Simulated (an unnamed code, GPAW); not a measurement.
Te2W: GLLB-SC, run from Python

These are simulated results from GPAW 26.7.0, not measurements. The cell was built from a prototype and was relaxed with r2SCAN in plane waves (unnamed code). It may be hypothetical. It is a single sheet, repeated along a and b, with vacuum along c. All runs are without spin polarisation.

The sheet's in-plane cell has a = 3.560 Å, b = 3.560 Å (γ = 120.0°), and its outermost atoms lie 3.59 Å apart along the normal. W has 6 Te at 2.73 Å; Te has 3 W at 2.73 Å.

GLLB-SC is a model potential. Its fundamental gap is the Kohn-Sham gap plus a derivative discontinuity, which the script evaluates at the band edges among the listed k points. Its total energy isn't variational and serves nothing here.

The script, run.py:

```python
import json
from ase import Atoms
from gpaw import GPAW, PW, FermiDirac

atoms = Atoms(['W', 'Te', 'Te'],
              cell=[[3.560375, 0.0, 0.0], [-1.780187, 3.083375, 0.0], [0.0, 0.0, 31.698706]],
              scaled_positions=[[0.333333, 0.666667, 0.283923], [0.666667, 0.333333, 0.340475], [0.666667, 0.333333, 0.227371]],
              pbc=True)
calc = GPAW(mode=PW(400), xc='GLLBSC', kpts={'size': (6, 6, 1), 'gamma': True},
            occupations=FermiDirac(0.02), maxiter=100, legacy_gpaw=True, txt='gpaw.txt')
atoms.calc = calc
res = {'energy': atoms.get_potential_energy(force_consistent=True)}
res['electrons'] = calc.get_number_of_electrons()
res['k'] = calc.get_ibz_k_points().tolist()
res['levels'] = [calc.get_eigenvalues(kpt=i).tolist() for i in range(len(res['k']))]
points = [[0.0, 0.0, 0.0], [0.5, 0.0, 0.0], [0.333333, 0.333333, 0.0]]
bands = calc.fixed_density(kpts=points, symmetry='off', nbands=round(res['electrons']) // 2 + 6, convergence={'bands': -2}, txt='bands.txt')
res['points'] = [bands.get_eigenvalues(kpt=i).tolist() for i in range(len(points))]
homo, lumo = bands.get_homo_lumo()
potential = calc.hamiltonian.xc.response.calculate_discontinuity_potential(homo, lumo)
res['discontinuity'] = bands.hamiltonian.xc.response.calculate_discontinuity(potential)
json.dump(res, open('results.json', 'w'))
print('free energy (eV):', round(res['energy'], 5))
```

Command: `python run.py`.

The log gpaw.txt, trimmed of paths, versions and times, then the last line on the terminal. An iter line gives the energy in eV and the logarithms of the changes of orbitals (plane waves alone) and density (c: converged):

```
___ ___ ___ _ _ _
 |   |   |_  | | | |

 | | | | | . | | | |

 |__ |  _|___|_____|  26.7.0
 |___|_|

Input parameters:
  kpts: {gamma: True,
         size: (6, 6, 1)}
  maxiter: 100
  mode: {ecut: 400.0,
         name: pw}
  occupations: {fixmagmom: False,
                name: fermi-dirac,
                width: 0.02}
  xc: GLLBSC

System changes: positions, numbers, cell, pbc, initial_charges, initial_magmoms

Initialize ...

species:
  W:
    name:    Tungsten
    Z:       74.0
    valence: 14
    core:    60
    charge:  0.0  # [|e|]
    compensation charges:
      type: gauss
      rc: 0.40  # [Å]
      lmax: 2
    cutoffs:
      filter: 2.36  # [Å]
      core: 2.96  # [Å]
    projectors
    | kind |    occ | energy [eV] | rcut [Å] |

    |------|--------|-------------|----------|

    |   5s |  2.000 |     -80.556 |    1.344 |

    |   6s |  2.000 |      -7.659 |    1.344 |

    |   5p |  6.000 |     -44.785 |    1.355 |

    |   6p |  0.000 |      -2.636 |    1.355 |

    |   5d |  4.000 |      -6.179 |    1.228 |

    |    d |        |      21.032 |    1.228 |

    Using partial waves for W as LCAO basis

  Te:
    name:    Tellurium
    Z:       52.0
    valence: 6
    core:    46
    charge:  0.0  # [|e|]
    compensation charges:
      type: gauss
      rc: 0.36  # [Å]
      lmax: 2
    cutoffs:
      filter: 2.09  # [Å]
      core: 3.17  # [Å]
    projectors
    | kind |    occ | energy [eV] | rcut [Å] |

    |------|--------|-------------|----------|

    |   5s |  2.000 |     -17.259 |    1.180 |

    |   5p |  4.000 |      -8.515 |    1.196 |

    |    s |        |       9.952 |    1.180 |

    |    p |        |      18.697 |    1.196 |

    |    d |        |       0.000 |    1.238 |

    Using partial waves for Te as LCAO basis

Reference energy: -808068.162088  # eV

Spin-paired calculation

Convergence criteria:
 Maximum [total energy] change in last 3 cyles: 0.0005 eV / valence electron
 Maximum integral of absolute [dens]ity change: 0.0001 electrons / valence electron
 Maximum integral of absolute [eigenst]ate change: 4e-08 eV^2 / valence electron
 Maximum number of scf [iter]ations: 100
 (Square brackets indicate name in SCF output, whereas a 'c' in
 the SCF output indicates the quantity has converged.)

Symmetries present (total): 1

  ( 1  0  0)
  ( 0  1  0)
  ( 0  0  1)

36 k-points: 6 x 6 x 1 Monkhorst-Pack grid + [1/12,1/12,0.000000]
20 k-points in the irreducible part of the Brillouin zone
       k-points in crystal coordinates                weights
   0:     0.00000000    0.00000000    0.00000000          1/36
   1:     0.00000000    0.16666667    0.00000000          2/36
   2:     0.00000000    0.33333333    0.00000000          2/36
   3:     0.00000000    0.50000000    0.00000000          1/36
   4:     0.16666667   -0.33333333    0.00000000          2/36
   5:     0.16666667   -0.16666667    0.00000000          2/36
   6:     0.16666667    0.00000000    0.00000000          2/36
   7:     0.16666667    0.16666667    0.00000000          2/36
   8:     0.16666667    0.33333333    0.00000000          2/36
   9:     0.16666667    0.50000000    0.00000000          2/36
          ...
  19:     0.50000000    0.50000000    0.00000000          1/36

Wave functions: Plane wave expansion
  Cutoff energy: 400.000 eV
  Number of coefficients (min, max): 6282, 6372
  Pulay-stress correction: 0.000000 eV/Ang^3 (de/decut=0.000000)
  Using FFTW library
  ScaLapack parameters: grid=1x1, blocksize=None
  Wavefunction extrapolation:
    Improved wavefunction reuse through dual PAW basis

Occupation numbers: Fermi-Dirac:
  width: 0.0200  # eV

Eigensolver
   Davidson(niter=2)

Densities:
  Coarse grid: 18*18*147 grid
  Fine grid: 36*36*294 grid
  Total Charge: 0.000000

Density mixing:
  Method: separate
  Backend: msr1
  Linear mixing parameter: 0.05
  old densities: 10
  Width of damping distribution: 1.1
  Damping of long wavelength oscillations: 20

Hamiltonian:
  XC and Coulomb potentials evaluated on a 36*36*294 grid
  Using the GLLBSC Exchange-Correlation functional
  External potential:
    NoExternalPotential

XC parameters: GLLBSC functional being used consists of
  -----------------------------------------------------------------------
  | Weight | Module     | Description                                   |

  -----------------------------------------------------------------------
  |  1.000 | SCREENING  | GGA_X_PBE_SOL with 2 nearest neighbor stencil |

  |  1.000 | RESPONSE   | eps=0.0500 eV                                 |

  |  1.000 | XC         | GGA_C_PBE_SOL with 2 nearest neighbor stencil |

  -----------------------------------------------------------------------

Total number of cores used: 1

Number of atoms: 3
Number of atomic orbitals: 21
Number of bands in calculation: 20
Number of valence electrons: 26
Bands to converge: occupied

... initialized

Initializing position-dependent things.

Density initialized from atomic densities
Creating initial wave functions:
  20 bands from LCAO basis set
Positions:
   0 W     -0.000001    2.055584    8.999992    ( 0.0000,  0.0000,  0.0000)
   1 Te     1.780189    1.027791   10.792617    ( 0.0000,  0.0000,  0.0000)
   2 Te     1.780189    1.027791    7.207366    ( 0.0000,  0.0000,  0.0000)

Unit cell:
           periodic     x           y           z      points  spacing
  1. axis:    yes    3.560375    0.000000    0.000000    18     0.1713
  2. axis:    yes   -1.780187    3.083375    0.000000    18     0.1713
  3. axis:    yes    0.000000    0.000000   31.698706   147     0.2156

  Lengths:   3.560375   3.560375  31.698706
  Angles:   90.000000  90.000000 119.999995

Effective grid spacing dv^(1/3) = 0.1940

iter:   1   -19.644227
iter:   2   -20.174832   -0.71  -1.19
iter:   3   -20.999388   -0.92  -1.18
iter:   4   -20.099112   -1.04  -1.11
iter:   5   -20.139836   -1.57  -1.41
iter:   6   -20.065033   -2.16  -1.50
iter:   7   -20.223519   -1.73  -1.58
iter:   8   -20.066579   -2.04  -1.46
iter:   9   -20.074274   -2.32  -1.78
iter:  10   -20.079163c  -3.18  -2.03
iter:  11   -20.076564c  -3.68  -2.08
iter:  12   -20.076417c  -3.28  -2.20
iter:  13   -20.071577c  -3.58  -2.59
iter:  14   -20.050366   -4.18  -2.70
iter:  15   -20.052279   -4.66  -3.03
iter:  16   -20.042581c  -4.79  -3.11
iter:  17   -20.042595c  -5.18  -3.60
iter:  18   -20.043200c  -5.41  -4.02c
iter:  19   -20.042681c  -5.61  -4.31c
iter:  20   -20.042412c  -5.78  -4.85c
iter:  21   -20.042565c  -5.96  -4.77c
iter:  22   -20.042437c  -6.14  -5.00c
iter:  23   -20.042490c  -6.31  -4.92c
iter:  24   -20.042626c  -6.48  -5.14c
iter:  25   -20.042380c  -6.65  -5.06c
iter:  26   -20.042510c  -6.82  -5.01c
iter:  27   -20.042450c  -6.99  -5.67c
iter:  28   -20.042503c  -7.15  -5.52c
iter:  29   -20.042484c  -7.32  -5.67c
iter:  30   -20.042483c  -7.48c -6.47c

Converged after 30 iterations.

Energy contributions relative to reference atoms: (reference = -808068.162088)

Kinetic:        +54.759237
Potential:      -50.880610
External:        +0.000000
XC:             -22.197139
Entropy (-ST):   -0.000000
Local:           -1.723971
SIC:             +0.000000
--------------------------
Free energy:    -20.042483
Extrapolated:   -20.042483

GLLBSC response reference energy: -2.48050 eV (from HOMO)

Showing only first 2 kpts
 Kpt  Band  Eigenvalues  Occupancy
  0    11     -3.42978    2.00000
  0    12     -2.97116    2.00000
  0    13      0.64259    0.00000
  0    14      0.64261    0.00000

  1    11     -3.52380    2.00000
  1    12     -3.10929    2.00000
  1    13     -0.37258    0.00000
  1    14     -0.04508    0.00000

Fermi level: -1.90560

Gap: 0.983 eV
Transition (v -> c):
  (s=0, k=14, n=12, [0.33, 0.33, 0.00]) -> (s=0, k=14, n=13, [0.33, 0.33, 0.00])
No difference between direct/indirect transitions

free energy (eV): -20.04248
```

The gap in the log is over the mesh alone; results.json adds the listed points. GLLB-SC gives a gap of 1.39 eV (0.983 eV Kohn-Sham over the listed points plus 0.412 eV discontinuity). On the same cell, plane-wave PBE (unnamed code, 12×12×1 k points and the special points) gives a gap of 1.02 eV and r2SCAN a gap of 1.11 eV; on shared hosts these took about 21 and 50 core-seconds on the 3-atom cell. Spin-orbit coupling, left out in all these runs, can cut or reorder the gap by tenths of an eV, up to about 1 eV with Pb or Bi.

No spin-orbit coupling is included; it can move band edges with weight on the heavy atoms by tenths of an eV.
